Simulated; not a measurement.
SrGeO3 in the cubic perovskite structure, relaxed with r2SCAN: it is cubic, Pm-3m (No. 221); a = 3.803 Å in the conventional setting, 11.00 Å³ an atom. Around Sr lie 12 O at 2.69 Å; around Ge lie 6 O at 1.90 Å; around O lie 2 Ge at 1.90 Å and 4 Sr at 2.69 Å. The primitive cell holds 5 atoms in 54.99 Å³. No spin polarisation and no zero-point or thermal motion; the cell was built from a prototype and may be hypothetical.

Computed values: PBE gives a gap of 0.30 eV and PBE0 (25 % exact exchange) 2.73 eV; one over PBE's mean ε∞ is 0.205. HSE06 (4×4×4) gives a least gap of 2.01 eV and a least direct gap of 2.74 eV. r2SCAN's ε∞ is 4.28.

**What is the density?** The cell holds 1 Sr, 1 Ge, 3 O: M = 1×87.620 + 1×72.630 + 3×15.999 = 208.25 u in V = 54.99 Å³. ρ = 1.66054 × M/V = 1.66054 × 208.25/54.99 = 6.289 g/cm³, for the static r2SCAN lattice.

**Taking the gap as linear in the share of unscreened exchange, estimate the gap of the hybrid whose share is 1/ε∞.** The slope is (2.73 − 0.30)/0.25 = 9.72 eV per unit share, so E_g ≈ 0.30 + 9.72 × 0.205 = 2.29 eV. The run with that share gives 2.27 eV (4×4×4 mesh), -0.02 eV from the straight line.

**At what wavelength does absorption set in by HSE06, excitons left aside?** λ = 1239.84 eV nm/E: 617 nm for the least gap, where it needs phonons and is weak, and 452 nm for direct transitions. The direct edge lies in the visible range.

**What refractive index and reflectivity at normal incidence follow, below the gap and above the phonons?** n = √4.28 = 2.069; R = ((n − 1)/(n + 1))² = (1.069/3.069)² = 12.1 % a face.

The runs are scalar-relativistic, without spin-orbit coupling.

The meshes of the hybrids are coarse, so their gaps aren't converged to the digits shown.

Cost: 9 timed runs behind this (inputs of 5 atoms) took 0.49 to 15 s of wall time each (median 7.6 s), on 4 threads of Intel Xeon 6975P-C (Granite Rapids). For example: PBE band structure, 0.69 s; PBE relaxation, 2.8 s; r2SCAN relaxation, 3.4 s; PBE0 single point, 8.8 s; HSE06 single point, 9 s. Launch command: `dft run input.yaml --threads 4 --pin off --max-ram 7372MiB --backend cpu --events-out ev --progress --plain --runs-dir out`. This isn't a like-for-like benchmark. The hosts were shared, so the times are rough. The program was a development build.
